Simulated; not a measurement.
# BeSe, settings compared

Launch command:

```bash
dft run input.yaml --threads 1 --pin off --max-ram 2560MiB --backend cpu --events-out ev --progress --plain --runs-dir out
```

The input file (plane waves):

```yaml
crystal:
  lattice:
    - [0.0, 2.521226, 2.521226]
    - [2.521226, 0.0, 2.521226]
    - [2.521226, 2.521226, 0.0]
  atoms:
    - { symbol: Be, position: [0.0, 0.0, 0.0] }
    - { symbol: Se, position: [0.25, 0.25, 0.25] }
  symmetry: { tolerance: 0.0003 }
kpoints:
  mp_grid: { grid: [6, 6, 6], shift: [0, 0, 0] }
magnetization:
  spin_polarized: false
scf:
  occupations: { method: fermi_dirac }
hamiltonian:
  pseudopotentials: { kind: paw }
  xc: pbe
basis:
  ecutwfc: 420
output:
  forces: true
  stress: true
  eigenvalues: true
relax:
  max_steps: 40
  cell: {}
```

Origin of the cell: a known structure type with other elements, at an estimated volume, so it need not be a known compound.

The smearing width isn't typed, so it takes its default of 0.1 eV.

Output of this run (shortened):

```
Pseudopotentials: kind: paw
Pseudopotential: Be, paw, valence charge 2, recommended cutoff 420 eV (normal), Be.paw
Pseudopotential: Se, paw, valence charge 16, recommended cutoff 420 eV (normal), Se.paw
Functional definition: PBE
  exchange = pbe_x(kappa = kappa, mu = beta*pi^2/3)
  correlation = pbe_c(beta = beta)
Crystal: 2 atoms, lattice volume = 32.053 Å³
Basis set: ecut = 420 eV, 609 PW (Γ), exchange–correlation on 48×48×48 points (8 copies of the dense FFT grid, shifted against one another)
Bands: 13, of which v1, the nominal top of the filled ones, is band 9 counted from 1 (8 counted from 0)
Symmetry: 24 space group operations
Space group: F-43m (ITA 216), of the structure as read, at distance tolerance 9.5e-4 Å
k-points: 16 of 216 (time reversal used)
[… 4 lines left out …]
Initial density: superposition of atomic densities (neutral atoms: chi_scale 0, normalization atom), corrected by the library's trained network
Functional: x = pbe(κ = 0.804, μ = 0.219515), c = pbe(β = 0.066725)
SCF iter   1: F=—  HF=-5563.378758 eV  Δρ=5.55e-4  dr2=9.06e-5
SCF iter   2: F=—  HF=-5563.378751 eV  Δρ=4.26e-4  dr2=6.58e-5
SCF iter   3: F=—  HF=-5563.378739 eV  Δρ=1.98e-4  dr2=8.64e-6
SCF iter   4: F=—  HF=-5563.378753 eV  Δρ=6.70e-5  dr2=1.95e-6
SCF iter   5: F=—  HF=-5563.378752 eV  Δρ=2.68e-5  dr2=3.37e-7
SCF iter   6: F=-5563.378752 eV  HF=-5563.378752 eV  Δρ=8.52e-6  dr2=3.57e-8
relax step   1: F+E_penalty+E_count = -5563.378752 eV  Δ(F+E_penalty+E_count) = +0.000e0 eV  max|allowed force component| = 1.900e-16 eV/Å  Δτ_max = 0.0000 Å  P = +7.015 GPa  Ω = 32.053 Å³  ( […]
relax step   2: F+E_penalty+E_count = -5563.429794 eV  Δ(F+E_penalty+E_count) = -5.104e-2 eV  max|allowed force component| = 4.496e-17 eV/Å  Δτ_max = 0.0000 Å  P = +1.605 GPa  Ω = 34.013 Å³ […]
relax step   3: F+E_penalty+E_count = -5563.433176 eV  Δ(F+E_penalty+E_count) = -3.382e-3 eV  max|allowed force component| = 7.933e-17 eV/Å  Δτ_max = 0.0000 Å  P = +0.166 GPa  Ω = 34.642 Å³ […]
relax step   4: F+E_penalty+E_count = -5563.433210 eV  Δ(F+E_penalty+E_count) = -3.357e-5 eV  max|allowed force component| = 7.315e-17 eV/Å  Δτ_max = 0.0000 Å  P = +0.005 GPa  Ω = 34.716 Å³ […]
relax step   5: F+E_penalty+E_count = -5563.433468 eV  Δ(F+E_penalty+E_count) = -2.579e-4 eV  max|allowed force component| = 8.262e-17 eV/Å  Δτ_max = 0.0000 Å  P = +0.011 GPa  Ω = 34.716 Å³  stress off target by 1.05e-2 GPa […]
SCF 5 converged in 7 iterations: F = -5563.433468 eV  dr2 = 7.56e-12
basis re-selected at this cell: Δ(F+E_penalty+E_count) = -2.579e-4 eV, ΔP = +0.006 GPa vs the last step (what re-selecting the basis moved, of the pressure what is left beyond the Pulay corre […]
SCF converged after 7 iterations
Free energy (F): -5563.433468 eV
Harris-Foulkes:  -5563.433468 eV  (|F-HF|=8.19e-12)
Internal energy: -5563.433468 eV  (E = F + TS)
E sigma→0 (E₀):  -5563.433468 eV
Entropy (-TS):   -0.000000 eV (-0.000 meV/atom)
Fermi energy:    8.065838 eV
--- Per-component energies (eV) ---
  E_band       = -387.109375
  E_kinetic    = 138.778105
  E_local      = -2541.005055  (includes V_loc(G=0)·N_el)
  E_nonlocal   = -591.891369
  E_hartree    = 1253.796161
  E_xc         = -123.937845
  E_vxc        = -118.996795  (∫ρ·V_xc dr)
  E_paw        = -1970.417999  (= ΣΔE_a)
  E_vpaw       = 218.413857  (= ΣTr[D̂ρ^β])
  E_aug_tail   = -0.000539  (compensation charges beyond the density's cutoff)
  E_ewald      = -1728.754927
  E_smearing   = -0.000000  (= −TS)
  Σ components = -5563.433468   (vs F -5563.433468, Δ=0.00e0)
--- Forces (eV/Å), atoms counted from 1 ---
  atom   1  Be     0.000000    -0.000000    -0.000000
  atom   2  Se    -0.000000    -0.000000    -0.000000
  max |Σ_I F_I| component: 1.68e-16 eV/Å
--- Stress (GPa, compression-positive) ---
        0.010520      -0.000000       0.000000
        0.000000       0.010520       0.000000
       -0.000000       0.000000       0.010520
  P = ⅓ Tr σ = 0.0105 GPa (0.105 kbar)
--- Relaxed structure (4 steps of the walk, 4 accepted, 1 SCFs on fresh bases) ---
  F+E_penalty+E_count = -5563.433468 eV   max|allowed force component| = 8.262e-17 eV/Å   (the final SCF, on the basis selected at the relaxed cell)
  cell:  # Å, volume = 34.7156 Å³
    - [0.0, 2.589197, 2.589197]
    - [2.589197, 0.0, 2.589197]
    - [2.589197, 2.589197, 0.0]
  atoms:
    - { symbol: Be, position: [0.0, 0.0, 0.0] }
    - { symbol: Se, position: [0.250000, 0.250000, 0.250000] }
```

The same input was run again with these changes:

1. `basis.xc_grid` default → 2
2. `scf.mixing.preconditioner` default → resta
3. `scf.occupations.method` fermi_dirac → cold; `scf.occupations.width` default → 0.1
4. `hamiltonian.dispersion` default → d3bj; `basis.ecutwfc` 420 → "51.4 Ry"; `scf.mixing.preconditioner` default → kerker

```tsv
run	end	SCF iterations	volume (Å³/atom)	max force component (eV/Å)	moment (μB)	ΔE(σ→0) (meV/atom)
base	converged	27	17.36	0.000	–	0
1	converged	27	17.36	0.000	–	0.00
2	converged	28	17.36	0.000	–	0.00
3	converged	27	17.36	0.000	–	0.00
4	converged	23	16.67	0.000	–	–
```

Energies are compared only where functional, datasets, charge and starting cell are the same.

Caveats of the base run: the relaxation held the start's symmetry, so the end may be a saddle point.

Time of the base run: 3.6 s on 1 thread of Arm Neoverse V2, with other jobs on the host, peak memory 0.28 GiB, from the program's own first density.
